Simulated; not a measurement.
## Structure optimisation: zirconium, dhcp

Method: DFT, r2SCAN, plane waves (500 eV) with PAW, scalar-relativistic. (PAW data from PBE, frozen cores regenerated.)

k-point mesh 11×11×3, Fermi-Dirac smearing 0.1 eV, no spin polarisation. Cell and atoms relax.

Starting structure:

```
Zr
1.0
     3.20506    0.00000    0.00000
    -1.60253    2.77567    0.00000
     0.00000    0.00000   10.46774
Zr
4
Cartesian
  0.0000 0.0000 0.0000
  0.0000 0.0000 5.2339
  0.0000 1.8504 2.6169
  1.6025 0.9252 7.8508
```

Task: The pressure at the start is 1.1 GPa. By how much does the volume change?

Result: From 23.28 to 23.58 Å³ per atom, 1.3 %. The final cell has a = 3.238 Å, c = 10.392 Å (c/a = 3.210).

Task: How much energy does the relaxation gain?

Result: 2.4 meV per atom.

Path of the relaxation (the plane waves are chosen anew near the end, which can shift the energy a little):

```json
{"step": "0", "E − E(final) (meV/atom)": "2.41", "V (Å³/atom)": "23.281", "P (GPa)": "1.13", "max force (eV/Å)": "0.000"}
{"step": "1", "E − E(final) (meV/atom)": "1.75", "V (Å³/atom)": "23.926", "P (GPa)": "-1.29", "max force (eV/Å)": "0.000"}
{"step": "2", "E − E(final) (meV/atom)": "0.20", "V (Å³/atom)": "23.603", "P (GPa)": "-0.08", "max force (eV/Å)": "0.000"}
{"step": "3", "E − E(final) (meV/atom)": "0.18", "V (Å³/atom)": "23.584", "P (GPa)": "0.00", "max force (eV/Å)": "0.000"}
{"step": "4", "E − E(final) (meV/atom)": "0.00", "V (Å³/atom)": "23.584", "P (GPa)": "0.00", "max force (eV/Å)": "0.000"}
```

The r2SCAN relaxation behind this (4 atoms in its input) needed 65 s of wall time on one thread of Intel Xeon Platinum 8259CL (Skylake/Cascade Lake). Command: `dft run input.yaml --threads 1 --pin off --max-ram 3584MiB --backend cpu --events-out ev --progress --plain --runs-dir out`. The host was shared with other jobs. The program was a development build.
